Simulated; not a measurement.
As, hcp: geometry optimisation

These are results of DFT, PBEsol, plane waves (420 eV) with PAW, scalar-relativistic, not measurements. The PAW files were generated under PBE, with cores re-solved for the functional.

k-point mesh 12×12×7, Fermi-Dirac smearing 0.1 eV, no spin polarisation. Cell and atoms relax.

Starting structure:

```xyz
2
Lattice="2.9580 0.0000 0.0000 -1.4790 2.5617 0.0000 0.0000 0.0000 4.8304" Properties=species:S:1:pos:R:3 pbc="T T T"
As    0.0000    1.7078    1.2076
As    1.4790    0.8539    3.6228
```

What cell does the relaxation end in?

P6_3/mmc with a = 3.029 Å, c = 4.628 Å (c/a = 1.528); 18.38 Å³ per atom against 18.30 at the start (0.4 %).

How much energy does the relaxation gain?

6.9 meV per atom.

Path of the relaxation (the plane waves are chosen anew near the end, which can shift the energy a little):

```csv
step,E − E(final) (meV/atom),V (Å³/atom),P (GPa),max force (eV/Å)
0,6.86,18.301,0.51,0.000
1,6.19,18.496,-0.51,0.000
2,5.04,18.561,-0.88,0.000
3,2.07,18.677,-1.48,0.000
4,0.42,18.448,-0.29,0.000
5,0.04,18.374,0.03,0.000
6,0.00,18.374,0.03,0.000
7,0.00,18.382,0.00,0.000
8,0.00,18.382,0.00,0.000
```

Timing: the PBEsol relaxation behind this (2 atoms in its input) took 13 s of wall time on 2 threads of Intel Xeon Platinum 8375C (Ice Lake). The host was shared, and the program was a development build.
